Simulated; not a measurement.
# LuN: the cost of one run

Program: an electronic-structure code. Level of theory: DFT PBE, scalar-relativistic, plane waves, PAW. These are calculated values, not measurements.

3 further runs of the same task are left out: 1 that didn't finish, 2 set aside as unsound or not needed.

## 1. Starting point

It takes space group F-43m (No. 216, cubic). The conventional cell has a = 5.134 Å, b = 5.134 Å, c = 5.134 Å, α = 90.00°, β = 90.00°, γ = 90.00°. Lu (site symmetry -43m) has 4 N at 2.22 Å as nearest neighbours. Around N (site symmetry -43m) lie 4 Lu at 2.22 Å.

As a file:

```xyz
2
Lattice="0.0000 2.5671 2.5671 2.5671 0.0000 2.5671 2.5671 2.5671 0.0000" Properties=species:S:1:pos:R:3 pbc="T T T"
Lu    0.0000    0.0000    0.0000
N     1.2835    1.2835    1.2835
```

An earlier run at PBE left this cell at 16.917 Å³/atom and -0.04 GPa (12×12×12 mesh).

Volume factors to run: 0.980, 1.020, 0.960, 1.040, 1.070, 1.100, 0.945.

## 2. Scaling the volume by 0.980

Input file input.yaml:

```yaml
crystal:
  lattice:
    - [0.0, 2.5498452516, 2.5498452516]
    - [2.5498452516, 0.0, 2.5498452516]
    - [2.5498452516, 2.5498452516, 0.0]
  atoms:
    - { symbol: Lu, position: [0.0, 0.0, 0.0] }
    - { symbol: "N", position: [0.25, 0.25, 0.25] }
basis:
  ecutwfc: 420
  ecutrho_ratio: 4
kpoints:
  mp_grid: { grid: [12, 12, 12] }
hamiltonian:
  xc: pbe
scf:
  occupations: { method: gaussian, width: 0.05 }
output:
  forces: true
  stress: true
  eigenvalues: true
```

Started as:

```bash
$ dft run input.yaml --threads 2 --pin off --max-ram 2662MiB --backend cpu --events-out ev --progress --plain --runs-dir out
```

**Question.** How long does this run take on 2 threads of Arm Neoverse V1, shared host, and how much memory does it need?

About 2.7 s, with a peak of 0.34 GiB.
